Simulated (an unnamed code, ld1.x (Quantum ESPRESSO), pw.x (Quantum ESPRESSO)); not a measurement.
## molybdenum (Mo): does the PAW potential hold in the solid?

* Element: molybdenum
* Generator: ld1.x (Quantum ESPRESSO) 7.5
* Type: PAW
* Functional: LDA (PW92)
* Relativity: scalar-relativistic
* Frozen core: [Ar] 3d10 4s2
* Valence charge: 12
* Reference configuration: 4p6 4d5 5s1 5p0
* Partial waves: 5s (bound): rcut 2.85, rcutus 3.12 bohr; 5s channel at 3.05 Ry: rcut 2.85, rcutus 3.12 bohr; 4p (bound): rcut 1.65, rcutus 2.10 bohr; 5p (bound, empty): rcut 1.65, rcutus 2.10 bohr; 4d (bound): rcut 2.05, rcutus 2.60 bohr; 4d channel at 0.7 Ry: rcut 2.05, rcutus 2.60 bohr
* Local potential: all-electron potential smoothed inside 2.55 bohr (lloc = -2)
* Core correction: none
* Augmentation charge: PSQ, radius 1.70 bohr

Atomic tests: cutoffs needed: 18 Ry and 35 Ry (the cutoffs (Ry, on a coarse ladder) from which the occupation-weighted sum of valence levels, in a spherical-Bessel basis at the reference potential, stays within 10 and 1 mRy of its value at 400 Ry); ghost test: no extra level below or beside the all-electron valence levels (s, p, d, f tested) (spherical-Bessel basis up to 400 Ry, 20 bohr box); configuration tests: test run stopped at test 1 of 9 (negative rho).

Crystal test: fcc Mo in pw.x 7.5, no spin, 14³ k-points, Fermi–Dirac smearing 0.01 Ry, cutoffs 45/360 Ry. The reference is all-electron LAPW (unnamed code) with the same functional, mesh and smearing; V0 and B0 come from Birch–Murnaghan fits to the pressures at five volumes. Errors are pseudo minus all-electron; Δ is the rms difference of the E(V) curves that follow from these fits, minima aligned, over ±6 % about the mean V0. Mesh and smearing are coarse, so the numbers serve the comparison and aren't converged zero-temperature values; the lattice is a test structure that the element need not adopt.

| V (Å³/atom) | P all-electron (GPa) | P pseudo (GPa) |
| --- | --- | --- |
| 14.493 | 15.36 | 22.65 |
| 14.875 | 7.32 | 13.44 |
| 15.256 | 0.23 | 4.72 |
| 15.637 | -6.02 | -1.66 |
| 16.019 | -11.54 | -7.28 |

All-electron: a0 = 3.938 Å (V0 = 15.27 Å³/atom), B0 = 265.2 GPa.

Pseudopotential: mean pressure error (GPa): +5.30; a0 (Å): 3.961; a0 error (%): +0.57; B0 error (%): -1.1; Δ (meV/atom): 16.3. The largest radius (3.12 bohr) exceeds half the bond length (2.63 bohr), so the spheres overlap, which is one possible source of error among others. This is a poor potential for the solid. Atomic configuration tests: test run stopped at test 1 of 9 (negative rho).

Problem. At the middle volume, how do free energy and pressure move when the wave cutoff is lowered (ecutrho held at 360 Ry)?

Solution.

```tsv
cutoff (Ry)	shift of F (meV/atom)	shift of P (GPa)
20	+1083.3	-10.81
27	+139.5	-6.74
36	+14.8	+0.79
```

The run at the middle volume (104 k-points, 14 iterations) took about 37 s on one core of a shared host (Intel(R) Xeon(R) Platinum 8259CL CPU @ 2.50GHz, 96 threads, 755 GiB, load 76).
